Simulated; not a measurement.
**What settings do to one calculation: Nb started on a Be site in antifluorite Be2C, 24 atoms, charge +1**

unnamed code (PAW, plane waves), atoms fixed. The base input:

```yaml
crystal:
  lattice:
    - [8.621276, 0.000000, 0.000000]
    - [0.000000, 4.310638, 0.000000]
    - [0.000000, 0.000000, 4.310638]
  atoms:
    - { symbol: Nb, position: [0.373790, 0.251653, 0.249734] }
    - { symbol: Be, position: [0.872092, 0.257740, 0.236021] }
    - { symbol: Be, position: [0.125491, 0.755997, 0.260350] }
    - { symbol: Be, position: [0.631232, 0.758587, 0.246710] }
    - { symbol: Be, position: [0.125986, 0.240278, 0.744162] }
    - { symbol: Be, position: [0.623225, 0.255609, 0.752685] }
    - { symbol: Be, position: [0.125974, 0.257909, 0.249229] }
    - { symbol: Be, position: [0.621303, 0.250829, 0.266972] }
    - { symbol: Be, position: [0.376365, 0.740059, 0.739340] }
    - { symbol: Be, position: [0.865565, 0.759875, 0.739051] }
    - { symbol: Be, position: [0.381013, 0.768189, 0.246424] }
    - { symbol: Be, position: [0.873489, 0.770315, 0.247689] }
    - { symbol: Be, position: [0.369822, 0.244704, 0.750530] }
    - { symbol: Be, position: [0.871181, 0.243643, 0.761353] }
    - { symbol: Be, position: [0.123577, 0.744968, 0.749867] }
    - { symbol: Be, position: [0.625061, 0.753589, 0.751134] }
    - { symbol: C, position: [0.998241, 0.001060, 0.995622] }
    - { symbol: C, position: [0.500521, 0.991271, 0.008432] }
    - { symbol: C, position: [0.257804, 0.490830, 0.007089] }
    - { symbol: C, position: [0.752276, 0.504711, 0.003821] }
    - { symbol: C, position: [0.248129, 0.991741, 0.500246] }
    - { symbol: C, position: [0.754676, 0.006713, 0.491198] }
    - { symbol: C, position: [0.000901, 0.497254, 0.494863] }
    - { symbol: C, position: [0.503808, 0.506886, 0.503295] }
kpoints:
  mp_grid: { grid: [2, 2, 2], shift: [0.5, 0.5, 0.5] }
hamiltonian:
  xc: pbesol
total_charge: 1
scf:
  occupations: { method: fermi_dirac, width: 0.01 }
output:
  forces: true
  eigenvalues: true
  populations: true
  charged_corrections: { epsilon: 10 }
```

Command:

```sh
dft run in.yaml --threads 8 --pin off --max-ram 13300MiB --runs-dir r --events-out ev --progress --plain
```

It converged in 9 iterations and 1.7 s of wall time on 8 threads of a Neoverse-V1 processor, on a host shared with other runs; peak host memory 0.51 GiB; largest force component 5.60 eV/Å. The cutoff was the default, 420 eV. The base isn't a converged reference: it has few k points, and its atoms are unrelaxed. Each run below changes the keys shown and caps the iterations.

| run | changed | ending | iterations | free energy less the base (meV per atom) | rms change of forces (eV/Å) | change of pressure (GPa) | wall time (s, shared host) |
| --- | --- | --- | --- | --- | --- | --- | --- |
| 1 | accuracy low (cutoff and grids as in the base), max_iter 80 | converged | 9 | 0.0 | 0.000 | – | 1.3 CPU |
| 2 | initial_magnetization 4, n_extra_bands 0, ecutrho_ratio 2, max_iter 50 | refused | – | – | – | – | – |
| 3 | max_iter 14, ecutwfc 120 eV | converged | 10 | 4154.4 | 0.839 | – | 0.7 CPU |
| 4 | mixing beta 0.1, max_iter 60, total_charge 2 | converged | 11 | other zero | 0.552 | – | 1.6 CPU |
| 5 | mixing beta 0.2, max_iter 100 | converged | 9 | 0.0 | 0.000 | – | 1.4 CPU |
| 6 | max_iter 14, dispersion d3bj, n_extra_bands 0 | refused | – | – | – | – | – |
| 7 | dr2_threshold 1e-09, n_extra_bands 0, max_iter 100 | refused | – | – | – | – | – |
| 8 | mixing algorithm broyden, max_iter 80, k points the Γ point alone | converged | 15 | 122.5 | 0.813 | – | 0.9 CPU |
| 9 | mixing algorithm linear, dispersion rvv10, max_iter 50 | refused | – | – | – | – | – |
| 10 | xc_grid 1 (2 is the default), max_iter 2, width 0.001 eV | not converged | – | – | – | – | – |

«Other zero»: another functional, charge or dispersion term moves the zero of energy, so the difference says nothing of accuracy.

**Question.** Which changes leave the result alone, and which of the same physical model moves the forces most?

**Answer.** The forces move by under 0.002 eV/Å in runs 1, 5. Run 3 (max_iter 14, ecutwfc 120 eV) moves them most among the runs with the same functional, charge and dispersion term, by 0.839 eV/Å.

**Question.** Why did some runs give no result?

**Answer.** - run 2: inconsistent input (scf.n_extra_bands): n_bands = 37 cannot host the net starting moment |Σ_I m_I| = 4.0000 μB: with N_el = 74 the majority spin channel must hold (N_el + |M|)/2 = 39.0000 electrons at no more than one per band — at least 39 bands (37 bands …
- run 6: inconsistent input (scf.n_extra_bands, scf.occupations.method): n_bands = 37 leaves no empty band above the 37 bands per channel that the deck's 74 electrons occupy, and the occupations search for the Fermi level (a smearing at a finite width, or tetrahedra): …
- run 7: inconsistent input (scf.n_extra_bands, scf.occupations.method): n_bands = 37 leaves no empty band above the 37 bands per channel that the deck's 74 electrons occupy, and the occupations search for the Fermi level (a smearing at a finite width, or tetrahedra): …
- run 9: YAML parse error: error: line 40 column 24: unknown variant `linear`, expected one of auto, anderson, broyden, msr1
- run 10: did not converge after 2 iterations: dr2 = 9.53e-1 (threshold 1.00e-7), under the density mixer `msr1`, which `scf.mixing.algorithm: auto` chose by the deck's other keys (type `scf.mixing.algorithm: msr1` to keep it);
